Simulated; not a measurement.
A single layer of Sc2CO2 after relaxation (a trial structure of the M2XT2 hcp type):

```yaml
crystal:
  lattice:
    - [3.35082, 0.00000, 0.00000]
    - [-1.67541, 2.90190, 0.00000]
    - [0.00000, 0.00000, 34.00000]
  periodic: [true, true, false]
  atoms:
    - { symbol: Sc, position: [0.33333, 0.66667, 0.53848] }
    - { symbol: Sc, position: [0.66667, 0.33333, 0.46152] }
    - { symbol: C, position: [0.00000, 0.00000, 0.50000] }
    - { symbol: O, position: [0.00000, 0.00000, 0.56007] }
    - { symbol: O, position: [0.00000, 0.00000, 0.43993] }
```

Computed with DFT PBE+D3(BJ), scalar-relativistic, plane waves, PAW. Cutoff 420 eV; k points 9×9×1 on the computed 5-atom cell (Γ-centred); Gaussian smearing, width 0.02 eV; no spin polarisation. The sheet is isolated along c (Coulomb cut-off).

For the sheet, the band gap on the sampled k points is 2.12 eV. The least direct gap is 2.29 eV. The ionisation potential from the Kohn-Sham band edge is 5.24 eV and the electron affinity from the Kohn-Sham band edge is 3.12 eV. The bader charges (e) is Sc1 1.84, Sc2 1.84, C3 -1.33, O4 -1.17, O5 -1.17.

Timing: the PBE+D3(BJ) single point behind this (5 atoms in its input) needed 84 s of wall time on one thread (processor not recorded). The program was a development build.
